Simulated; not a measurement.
Theory: DFT PBE, scalar-relativistic, plane waves, PAW. All cells share a 420 eV cutoff and Γ-centred k meshes spaced at most about 0.3 Å⁻¹ (about 0.25 or finer for metals, 2π included). Spin is collinear in cells that carry moments; the others ran without spin or lost their moments.

Each guess is relaxed in cell and atoms at zero pressure, on a coarse mesh first where it starts far from rest and then on a converged one. The steps can't lower the symmetry of the start, but it can rise. Energies are static (0 K, no zero-point motion).

Two unrelaxed guesses for HfZrS₃:

A.

```
CELL_PARAMETERS angstrom
0.00000 4.85423 4.85423
4.85423 0.00000 4.85423
4.85423 4.85423 0.00000
ATOMIC_POSITIONS crystal
Zr 0.50000 0.50000 0.50000
Zr 0.00000 0.00000 0.00000
Hf 0.75000 0.75000 0.75000
Hf 0.25000 0.25000 0.25000
S 0.77026 0.22974 0.22974
S 0.22974 0.22974 0.77026
S 0.22974 0.77026 0.77026
S 0.22974 0.77026 0.22974
S 0.77026 0.22974 0.77026
S 0.77026 0.77026 0.22974
```

B.

```
CELL_PARAMETERS angstrom
4.03324 0.00000 0.00000
0.00000 4.03324 0.00000
0.00000 0.00000 6.65300
ATOMIC_POSITIONS crystal
Zr 0.50000 0.50000 0.00000
Hf 0.50000 0.50000 0.50000
S 0.00000 0.00000 0.78686
S 0.00000 0.00000 0.21314
S 0.00000 0.00000 0.50000
```

Question: Which guess leads to the lower structure, and by how much?

Answer: B ends lower, by 0.46 eV/atom. A: Fm-3m at 22.9 Å³/atom → Pm-3m (cubic perovskite type) at 23.2 Å³/atom; B: P4/mmm at 21.6 Å³/atom → P4/mmm at 21.9 Å³/atom. Counting S atoms around Hf and Zr (those within 1.25 times the shortest such distance or 1.15 times the sum of covalent radii; the shortest distance is added where it is long for a bond), the end of A has Hf 12 from 3.4 Å, Zr 6 and the end of B has Hf 4, Zr 8. End of A. Conventional cell: a = 4.879 Å. Zr is surrounded by 6 S at 2.44 Å; around Hf lie 12 S at 3.45 Å; S has 2 Zr at 2.44 Å, 4 Hf at 3.45 Å and 8 S at 3.45 Å. End of B. Conventional cell: a = 3.393 Å, c = 9.524 Å. Zr is surrounded by 8 S at 2.79 Å and 4 Zr at 3.39 Å; Hf has 4 S at 2.40 Å; S on a site of symmetry 4mm has 4 Zr at 2.79 Å, 1 S at 2.87 Å and 5 S at 3.33–3.39 Å; 1 more site not described.

Ends held by symmetry can be saddle points. Neither end is the lowest form computed: that has space group R3m (No. 160) and lies 184 meV/atom below the better end. No dispersion correction is applied, so the spacing and binding between layers, chains or molecules are poorly described (P4/mmm), and this can change margins and order among such cells. Spin–orbit coupling, which can matter for Hf, is left out. The magnetic state reached may not be the lowest. Some types were kept out of the candidates beforehand, so the set may lack a known form.
